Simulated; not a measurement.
# Polymorphs of HfSn₃Se₈

Computed with DFT PBE, scalar-relativistic, plane waves, PAW. Settings: cutoff 420 eV, Γ-centred meshes spaced at most about 0.3 Å⁻¹ (2π included), Gaussian smearing. No spin polarisation.

Energies over the elements count from the elements' standard structures at the same level, with no fitted energy shifts. The references include grey tin.

These are static total energies at zero pressure. The comparison covers the computed candidates alone. No dispersion correction is applied, so the spacing and binding between layers, chains or molecules are poorly described (P-3m1 at 29.9 Å³/atom, C2/m at 30.2 Å³/atom, P-3m1 at 30.0 Å³/atom, C2/m at 30.5 Å³/atom, C2/m at 30.3 Å³/atom), and this can change margins and order among such cells. These runs have no spin–orbit coupling, which can matter for Hf. Kohn–Sham gaps at this level usually fall short of measured ones. The reference form of Se is held partly by dispersion forces, which this level lacks.

Invented guesses were relaxed alike, and ends that match in structure were merged. ΔE counts from the first row. Coordination counts Se atoms around Hf and Sn (those within 1.25 times the shortest such distance or 1.15 times the sum of covalent radii, 1.27 where that leaves under three). The ends were matched against large subsets of the Crystallography Open Database and the Materials Project, so a missing match doesn't prove that a structure is unreported.

```tsv
#	reached from	type and space group	atoms	Å³/atom	coordination	ΔE (meV/atom)	gap on mesh (eV)	in databases
1	Hf and Sn ordered on cadmium iodide sites	P-3m1 (No. 164)	12	29.9	Hf 6, Sn 6	0	0.45	no match
2	Hf and Sn ordered on cadmium iodide sites	C2/m (No. 12)	12	30.2	Hf 6, Sn 6	26	0.07	no match
3	Hf and Sn ordered on cadmium iodide sites	P-3m1 (No. 164)	12	30.0	Hf 6, Sn 6	40	0.27	no match
4	Hf and Sn ordered on cadmium iodide sites	C2/m (No. 12)	12	30.5	Hf 6, Sn 6	41	0.25	no match
5	Hf and Sn ordered on cadmium iodide sites	C2/m (No. 12)	12	30.3	Hf 6, Sn 6	42	0.20	no match
```

The lowest: Space group P-3m1 (No. 164), trigonal, a = 3.847 Å, c = 28.023 Å. Around Hf lie 6 Se at 2.70 Å; around Sn on a site of symmetry -3m lie 6 Se at 2.74 Å; Sn on a site of symmetry 3m has 6 Se at 2.74 Å; around Se on its first site lie 3 Sn at 2.74 Å; Se on its second site is surrounded by 3 Hf at 2.70 Å; 2 more sites not described. Its energy over the elements is −0.590 eV/atom. Whether it is stable depends on the other phases of the system, which aren't compared here. An observed structure of this formula, if there is one, may be missing.

```xyz
12
Lattice="3.8466 0.0000 0.0000 -1.9233 3.3312 0.0000 0.0000 0.0000 28.0234" Properties=species:S:1:pos:R:3 pbc="T T T"
Hf    0.0000    0.0000   14.0117
Sn    0.0000    0.0000    0.0000
Sn    0.0000    0.0000    7.0068
Sn    0.0000    0.0000   21.0167
Se    1.9233    1.1104    5.4032
Se    1.9233    1.1104   12.4677
Se    1.9233    1.1104   19.4132
Se    1.9233    1.1104   26.4199
Se    0.0000    2.2208    1.6035
Se    0.0000    2.2208    8.6102
Se    0.0000    2.2208   15.5558
Se    0.0000    2.2208   22.6203
```

The second: Space group C2/m (No. 12), monoclinic, a = 15.687 Å, b = 3.841 Å, c = 13.413 Å, β = 116.3°. Hf is surrounded by 6 Se at 2.70–2.73 Å; around Sn on a site of symmetry m lie 6 Se at 2.73–2.79 Å; Sn on a site of symmetry 2/m has 6 Se at 2.74–2.76 Å; Se on its first site has 2 Sn at 2.73 Å and 1 Hf at 2.73 Å; 3 more sites not described. Counting Se atoms around Hf and Sn, the first and the second both have Hf 6, Sn 6. Shaken at random and relaxed again, row 1 came back. Shaken at random and relaxed again, row 3 came back. Shaken at random and relaxed again, row 4 came back. Cells without such a test can be saddle points. Some structure types and database cells were kept out of the candidates from the start, so a known form may be missing.
